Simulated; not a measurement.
CaS (rocksalt), relaxed with r2SCAN. It is cubic, Fm-3m (No. 225); a = 5.696 Å in the conventional setting, 23.10 Å³ an atom. Ca has 6 S at 2.85 Å; S has 6 Ca at 2.85 Å.

The axes x, y and z are those of this cell:
```
CELL_PARAMETERS angstrom
0.00000 2.84795 2.84795
2.84795 0.00000 2.84795
2.84795 2.84795 0.00000
ATOMIC_POSITIONS crystal
Ca 0.00000 0.00000 0.00000
S 0.50000 0.50000 0.50000
```

Unstrained: With PBE the valence top lies at Γ and the conduction bottom at X, 2.363 eV higher; the smallest vertical gap, at X, is 3.169 eV. r2SCAN gives an indirect gap of 2.801 eV, from Γ to X; the least direct gap is 3.629 eV at X. With HSE06 the valence top lies at Γ and the conduction bottom at X, 3.411 eV higher; the smallest vertical gap, at X, is 4.317 eV. Meshes: PBE 8×8×8, r2SCAN 8×8×8, HSE06 6×6×6. Strains are changes of length per length, and xy shears are angles. After each strain the atoms were relaxed again with r2SCAN within the symmetry that the strain leaves, so tilts or polar shifts that break it weren't tested; points keep the names that they have in the unstrained zone. The values are computed, spin-unpolarised, and not measurements.

Question: One strain changed the r2SCAN stress by xx +1.97, yy +1.97, zz +1.97 GPa (compression positive) and the gap by -0.070 eV (PBE), -0.072 eV (r2SCAN), -0.076 eV (HSE06). Which kind of strain was it, and roughly how large?

Answer: Isotropic -1.0 % on every length. The pattern of the stress gives the kind; the size needs the stiffness, so it is an estimate.

Question: Estimate what uniaxial +2.0 % along [111], other directions held does to the gap.

Answer: PBE: the gap goes from 2.363 to 2.370 eV (+0.007 eV); with r2SCAN the top three valence levels at Γ, degenerate before, become 2+1 from the top over 108 meV. r2SCAN: the gap goes from 2.801 to 2.807 eV (+0.006 eV). HSE06: the gap goes from 3.411 to 3.419 eV (+0.008 eV). The r2SCAN energy rises by 3.1 meV an atom.

Question: One strain changed the r2SCAN stress by xx +3.46, yy +3.46, zz +0.01 GPa (compression positive) and the gap by -0.090 eV (PBE), -0.094 eV (r2SCAN), -0.094 eV (HSE06). Which kind of strain was it, and roughly how large?

Answer: Epitaxial -2.0 % in the xy plane, free normal strain +0.71 %. The pattern of the stress gives the kind; the size needs the stiffness, so it is an estimate.

Question: One strain changed the r2SCAN stress by xx -5.66, yy -5.66, zz -5.66 GPa (compression positive) and the gap by +0.214 eV (PBE), +0.220 eV (r2SCAN), +0.233 eV (HSE06). Which kind of strain was it, and roughly how large?

Answer: Isotropic +4.0 % on every length. The pattern of the stress gives the kind; the size needs the stiffness, so it is an estimate.

Question: Apply xy shear, engineering strain (angle) -2.5 %. How far does the gap move, against the unstrained cell?

Answer: PBE: the gap goes from 2.363 to 2.295 eV (-0.068 eV); with r2SCAN the top three valence levels at Γ, degenerate before, become 1+1+1 from the top over 135 meV. r2SCAN: the gap goes from 2.801 to 2.729 eV (-0.072 eV). HSE06: the gap goes from 3.411 to 3.338 eV (-0.073 eV). The r2SCAN energy rises by 1.6 meV an atom.

The meshes of the hybrids are coarse, so their gaps aren't converged to the digits shown.

The splittings at Γ are without spin-orbit coupling, which regroups them where it is of like size or larger.

Wall-clock times with 2 atoms in the input: PBE single point (6 runs), 2.5 to 6.7 s each; r2SCAN single point (6 runs), 4.7 to 12 s each; HSE06 single point (6 runs), 1.8 to 3.5 min each. They ran on 2 threads (processor not recorded). Launch command: `dft run input.yaml --threads 2 --pin off --max-ram 2211MiB --backend cpu --events-out ev --progress --plain --runs-dir out`. Each time covers all that its run computed. The program was a development build.
